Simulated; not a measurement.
```yaml
crystal:
  lattice:
    - [0.0, 2.7573285603, 2.7573285603]
    - [2.7573285603, 0.0, 2.7573285603]
    - [2.7573285603, 2.7573285603, 0.0]
  atoms:
    - { symbol: La, position: [0.0, 0.0, 0.0] }
    - { symbol: F, position: [0.5, 0.5, 0.5] }
    - { symbol: F, position: [0.25, 0.25, 0.25] }
    - { symbol: F, position: [0.75, 0.75, 0.75] }
basis:
  ecutwfc: 420
  ecutrho_ratio: 4
kpoints:
  mp_grid: { grid: [10, 10, 10] }
hamiltonian:
  xc: pbesol
scf:
  occupations: { method: gaussian, width: 0.05 }
output:
  forces: true
  stress: true
  eigenvalues: true
```

**Question.** What does this input ask for?

**Answer.** It asks for a single-point calculation of LaF3 with PBEsol (scalar-relativistic), a cutoff of 420 eV (density cutoff 4 times that), a Γ-centred 10×10×10 mesh and Gaussian smearing of 0.05 eV, without spin polarisation. Forces, stress and eigenvalues are wanted.

**Question.** How large is the problem?

**Answer.** 32 valence electrons, 869 plane waves at Γ, 48 symmetry operations and 47 irreducible k-points; it took 7 SCF iterations in all.

The start was a prototype's sites filled with these elements. The Crystallography Open Database lists the compound in space groups P-3c1, P63cm, P63/mmc, so this is a trial structure.

Run time: the PBEsol single point behind this (4 atoms in its input) took 1.6 s on 4 threads (processor not recorded). The program was a development build.
